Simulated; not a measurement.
This input for CsCl-type ZrPt was spoiled on purpose:

```yaml
crystal:
  lattice:
    - [3.3410965851, 0.0, 0.0]
    - [0.0, 3.3410965851, 0.0]
    - [0.0, 0.0, 3.3410965851]
  atom:
    - { symbol: Zr, position: [0.0, 0.0, 0.0] }
    - { symbol: Pt, position: [0.5, 0.5, 0.5] }
basis:
  ecutwfc: 500
  ecutrho_ratio: 4
kpoints:
  mp_grid: { grid: [10, 10, 10] }
hamiltonian:
  xc: r2scan
scf:
  occupations: { method: gaussian, width: 0.05 }
  max_iter: 60
output:
  forces: true
  stress: true
```

Launched as:
```sh
dft run input.yaml --threads 2 --pin off --max-ram 2662MiB --backend cpu --events-out ev --progress --plain --runs-dir out
```

**Question.** What is wrong with it?

**Answer.** A misspelt key. Against the sound input: crystal.atoms: "atoms" → "atom" (the cap on iterations is only a precaution).

What the program printed:

```
Error: YAML parse error: error: line 6 column 3: unknown field `atom`, expected one of checkpoint, saddle_side, structure_sha256, lattice, periodic, space_group, setting, atoms, reduce_to_primitive, conventional_axes, supercell, defects, symmetry, host
```

The input was refused before any iteration. Run time: 0.03 s on 2 threads of Arm Neoverse V1, with other jobs on the host, peak memory 0.019 GiB. The run before the change (r²SCAN, 500 eV, 10×10×10 mesh) gave:

| run | P (GPa) | gap on the mesh (eV) | cell moment (μB) | largest force component (eV/Å) |
| --- | --- | --- | --- | --- |
| sound | 0.0 | metal | – | 0.000 |

The start was a prototype's sites filled with these elements; the Crystallography Open Database holds the compound in this structure.
